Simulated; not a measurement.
Method: PBE, no spin polarisation; PAW, plane waves to 420 eV, 5×5×8 Γ-centred mesh, gaussian occupations (width 0.1001 eV), atoms fixed.

Computed maps in the lattice plane spanned by b (left to right, 7.21 Å, 22 points from zero) and c (bottom to top, 4.55 Å, 14 points from zero), 90° apart, at height 0.264 along a. The fields are smooth PAW ones with compensation charges, not the true ones near nuclei.

Valence density. Digits on a logarithmic scale: 0 up to 0.03 e/Å³, each further digit a factor of 1.6, 9 from 1.3 e/Å³ up:
```
1124688778863100001111
1113578888753100123322
2112356776542112345543
3211234555421123567765
5210012333321235688887
5310001122222246788887
6310000112222246886688
5310001122222246788887
5210012333321235688887
3211234555421123567765
2112356776542112345543
1113578888753100123322
1124688778863100001111
1124688548863100000111
```

ELF. Ten even steps from '0' (0.00) to '9' (0.89):
```
0015997007986100001100
0003899889984000133321
2001589999851002577775
5100257776410015899998
8400013332100037999999
9610000111000048971189
9620000001100049950059
9610000111000048971189
8400013332100037999999
5100257776410015899998
2001589999851002577775
0003899889984000133321
0015997007986100001100
0016994003996200000000
```

The cell is LaBr₂. Which atoms lie within 0.2 Å of this plane, and where (fractions of b and c)?

Br at (0.34, 0.00), Br at (0.84, 0.50). The whole cell:
```yaml
crystal:
  lattice:
    - [6.89700, 0.00000, 0.00000]
    - [0.00000, 7.20908, 0.00000]
    - [0.00000, 0.00000, 4.54599]
  atoms:
    - { symbol: La, position: [0.00000, 0.00000, 0.00000] }
    - { symbol: La, position: [0.50000, 0.50000, 0.50000] }
    - { symbol: Br, position: [0.26360, 0.34170, 0.00000] }
    - { symbol: Br, position: [0.73640, 0.65830, 0.00000] }
    - { symbol: Br, position: [0.76360, 0.15830, 0.50000] }
    - { symbol: Br, position: [0.23640, 0.84170, 0.50000] }
```

Origin: a known structure type with other elements, at an estimated volume, so it need not be a known compound. Caveats: many states at the Fermi level without spin polarisation, so a magnetic state may lie lower; f levels without a U or exact exchange are poorly placed.

The run behind this (6 atoms in its input) took 47 s of wall time on one thread (processor not recorded). The program was a development build.
